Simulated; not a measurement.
What does the program print for the nuclei with this input?

The cell is a diffraction structure from the COD, ions relaxed with PBE at fixed cell.

```yaml
crystal:
  lattice:
    - [5.021, 0.0, 0.0]
    - [-2.5105, 4.3483135524, 0.0]
    - [0.0, 0.0, 11.229]
  atoms:
    - { symbol: Fe, position: [0.45286479, 0.0, 0.3333333333], spin: 5.0 }
    - { symbol: Fe, position: [0.0, 0.45286479, 0.6666666667], spin: 5.0 }
    - { symbol: Fe, position: [0.54713521, 0.54713521, 0.0], spin: -5.0 }
    - { symbol: P, position: [0.4507533513, 0.0, 0.8333333333] }
    - { symbol: P, position: [0.0, 0.4507533513, 0.1666666667] }
    - { symbol: P, position: [0.5492466487, 0.5492466487, 0.5] }
    - { symbol: O, position: [0.4133514938, 0.3249994155, 0.3932122153] }
    - { symbol: O, position: [0.6750005845, 0.0883520783, 0.7265455487] }
    - { symbol: O, position: [0.9116479217, 0.5866485062, 0.059878882] }
    - { symbol: O, position: [0.3249994155, 0.4133514938, 0.6067877847] }
    - { symbol: O, position: [0.0883520783, 0.6750005845, 0.2734544513] }
    - { symbol: O, position: [0.5866485062, 0.9116479217, 0.940121118] }
    - { symbol: O, position: [0.4044306152, 0.2701808983, 0.871484863] }
    - { symbol: O, position: [0.7298191017, 0.1342497169, 0.2048181964] }
    - { symbol: O, position: [0.8657502831, 0.5955693848, 0.5381515297] }
    - { symbol: O, position: [0.2701808983, 0.4044306152, 0.128515137] }
    - { symbol: O, position: [0.1342497169, 0.7298191017, 0.7951818036] }
    - { symbol: O, position: [0.5955693848, 0.8657502831, 0.4618484703] }
magnetization:
  spin_polarized: true
kpoints:
  mp_grid: { grid: [6, 6, 2] }
scf:
  occupations: { method: fermi_dirac, width: 0.02 }
hamiltonian:
  xc: pbe
  pseudopotentials: { kind: paw }
output:
  forces: true
  stress: true
  populations: true
  efg:
    quadrupole_moments_barn: { Fe: 0.16, O: -0.02558 }
    contact_densities: true
```

The quadrupole moment typed for Fe is that of the 14.4 keV Mössbauer state of ⁵⁷Fe; the ground state has I = 1/2 and no quadrupole moment.

```sh
dft run input.yaml --threads 4 --pin off --max-ram 10240MiB --backend cpu --events-out ev --progress --plain --runs-dir out
```

Of the output, the block on the nuclei alone is shown; the set-up, the SCF iterations, energies, forces and stress are cut. One atom of each set with nearly equal values is shown.

```
--- PAW observables at the nuclei: V_zz in 10²¹ V/m², potentials from the cell's mean, atoms counted from 1 ---
  atom   1  Fe V_zz =    +2.580146   η = 0.2174   by run symmetry: allowed   C_q = +9.9820 MHz
            electrostatic potential = -3197.838272 V   contact ρ = 100568.698079 e/Å³   contact ρ_s (e/Å³): all electrons -4.047649, valence +5.662715
  atom   3  Fe V_zz =    +2.536943   η = 0.1835   by run symmetry: allowed   C_q = +9.8149 MHz
            electrostatic potential = -3197.846887 V   contact ρ = 100568.625731 e/Å³   contact ρ_s (e/Å³): all electrons +4.075983, valence -5.598218
  atom   4  P  V_zz =    -0.311719   η = 0.3209   by run symmetry: allowed
            electrostatic potential = -1487.724760 V   contact ρ = 16007.637686 e/Å³   contact ρ_s (e/Å³): all electrons +0.003451, valence +0.003336
  atom   6  P  V_zz =    -0.346937   η = 0.0020   by run symmetry: allowed
            electrostatic potential = -1487.737923 V   contact ρ = 16007.593255 e/Å³   contact ρ_s (e/Å³): all electrons +0.867923, valence +0.837949
  atom   7  O  V_zz =    +9.439055   η = 0.2417   by run symmetry: allowed   C_q = -5.8383 MHz
            electrostatic potential = -619.207332 V   contact ρ = 2156.411042 e/Å³   contact ρ_s (e/Å³): all electrons +0.830135, valence +1.093390
  atom   8  O  V_zz =    +9.345284   η = 0.2377   by run symmetry: allowed   C_q = -5.7803 MHz
            electrostatic potential = -619.163497 V   contact ρ = 2156.471675 e/Å³   contact ρ_s (e/Å³): all electrons +0.788674, valence +0.997054
  atom  13  O  V_zz =    +9.382661   η = 0.2240   by run symmetry: allowed   C_q = -5.8034 MHz
            electrostatic potential = -619.171049 V   contact ρ = 2156.539783 e/Å³   contact ρ_s (e/Å³): all electrons -0.788848, valence -1.004524
  atom  15  O  V_zz =    +9.352068   η = 0.2351   by run symmetry: allowed   C_q = -5.7845 MHz
            electrostatic potential = -619.214233 V   contact ρ = 2156.450823 e/Å³   contact ρ_s (e/Å³): all electrons +0.902236, valence +1.161340
```

The program didn't check the stability of this electronic state in full, so a lower one may lie near. With these PAW files V_zz is typically within 2 to 3 % of all-electron values, but misses above 10 % occur on Fe. The magnetic order is the one that the run reached from its start moments, not necessarily the measured one.

Run time: a run of the calculation behind this (18 atoms in its input) took 64 s (wall time) on 4 threads of Intel Xeon Platinum 8488C (Sapphire Rapids), with a peak memory of 1.4 GiB. The host was shared, and the program was a development build.
